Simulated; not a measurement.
**ScSF: stable or not**

The structure comes from a generated guess, relaxed at this level; another structure or a mixture of phases may lie lower.

Computed with DFT PBE+D3(BJ), scalar-relativistic, plane waves, PAW. Settings of the last relaxation (3-atom cell): 420 eV, 9×9×8 k points, Gaussian smearing of 0.02 eV, no spin polarisation.

```
CELL_PARAMETERS angstrom
3.68585 0.00000 0.00000
-1.84292 3.19204 0.00000
0.00000 0.00000 3.61066
ATOMIC_POSITIONS crystal
Sc 0.66667 0.33333 0.50000
S 0.33333 0.66667 0.00000
F 0.00000 0.00000 0.50000
```

Energies over the elements count from the elements' standard structures at the same level (F₂ as a molecule), with no fitted energy shifts.

Q: These tests were run: energy against the elements; random kick, then relaxation without symmetry; phonons on a 2×2×2 q mesh. What do they show?

A:

```json
{"test": "energy against the elements", "result": "−2.701 eV/atom"}
{"test": "random kick, then relaxation without symmetry", "result": "returns"}
{"test": "phonons on a 2×2×2 q mesh", "result": "no imaginary mode on the mesh"}
```

It fails none of these tests. Whether a mixture of other phases lies lower isn't tested here.

The kick test ran on a coarse mesh. The run for the phonons used a 10×10×8 k mesh.

Wall times, where recorded: PBE+D3(BJ) single point (3 atoms), 1.6 s; PBE+D3(BJ) cell relaxation (3 runs, 3 atoms), 5.7 to 29 s each; PBE+D3(BJ) phonon run, 6.4 min. They ran on one thread of Arm Neoverse V2. This isn't a like-for-like benchmark. The hosts were shared, and the program was a development build.
